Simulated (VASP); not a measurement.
# Li: screened Coulomb integrals in the open shell of a free atom (constrained RPA), by potentials

Li, atom in box, 1 atom in the cell.

| Potentials | Screened Coulomb integral, mean over all pairs of the shell (eV) | Time (s) |
|---|---|---|
| Li_GW | 5.74 | 164 |
| Li_sv_GW | 5.74 | 165 |

Limits: the atom sits in a small periodic box, whose images bear on all the integrals, and no larger one was tried; row 2: the cutoff lies under the usual one of these potentials, so the numbers hold a basis-set error.

## Input of the first row

INCAR.step1:
```
ENCUT    = 420            # plane-wave cutoff, eV
PREC     = Accurate       # precision mode
ISMEAR   = -1             # smearing method
SIGMA    = 0.1            # smearing width, eV
LASPH    = T              # aspherical terms in the spheres
EDIFF    = 1E-7           # SCF threshold, eV
GGA      = PE             # functional
ALGO     = Normal         # electronic algorithm
NELM     = 150            # most SCF steps
LWAVE    = T              # write WAVECAR
LCHARG   = F              # write CHGCAR
```

INCAR.step2, as INCAR.step1 but for:
```
- ALGO = Normal
- NELM = 150
+ ALGO = Exact
+ NELM = 1
+ NBANDS = 150
+ LOPTICS = T
```

INCAR.step3:
```
ENCUT    = 420            # plane-wave cutoff, eV
PREC     = Accurate       # precision mode
ISMEAR   = -1             # smearing method
SIGMA    = 0.1            # smearing width, eV
LASPH    = T              # aspherical terms in the spheres
GGA      = PE             # functional
ALGO     = CRPA           # electronic algorithm
NBANDS   = 152            # bands
ENCUTGW  = 100            # cutoff of the response function
PRECFOCK = Fast         
LOCALIZED_BASIS= BLOCH        
LWAVE    = F              # write WAVECAR
LCHARG   = F              # write CHGCAR
NCRPA_BANDS= 1            
NTARGET_STATES= 1             
```

INCAR.step4, as INCAR.step3 but for:
```
- NCRPA_BANDS = 1
```

KPOINTS:
```
k-points
0
Gamma
  1 1 1
```

POSCAR:
```
Li
1.0
    7.5000000000      0.0000000000      0.0000000000
    0.0000000000      7.5000000000      0.0000000000
    0.0000000000      0.0000000000      7.5000000000
Li
1
Direct
    0.5000000000      0.5000000000      0.5000000000
```

Commands (each step's output is kept before the next begins):
```
cat potpaw_PBE.64/Li_GW/POTCAR > POTCAR
cp INCAR.step1 INCAR
mpirun -np 4 vasp_std > vasp.out
cp INCAR.step2 INCAR
mpirun -np 4 vasp_std > vasp.out
cp INCAR.step3 INCAR
mpirun -np 4 vasp_std > vasp.out
rm WFULL*.tmp
cp INCAR.step4 INCAR
mpirun -np 4 vasp_std > vasp.out
```

Changes of the last row against the first:
```
(step 2)
- NBANDS = 150
+ NBANDS = 152
(step 3)
- NCRPA_BANDS = 1
- NTARGET_STATES = 1
+ NCRPA_BANDS = 2
+ NTARGET_STATES = 2
(step 4)
- NTARGET_STATES = 1
+ NTARGET_STATES = 2
- cat potpaw_PBE.64/Li_GW/POTCAR > POTCAR
+ cat potpaw_PBE.64/Li_sv_GW/POTCAR > POTCAR
```

VASP 6.6.1 took 164 s on 4 cores (Intel Xeon 6975P-C (Granite Rapids)), a shared host.
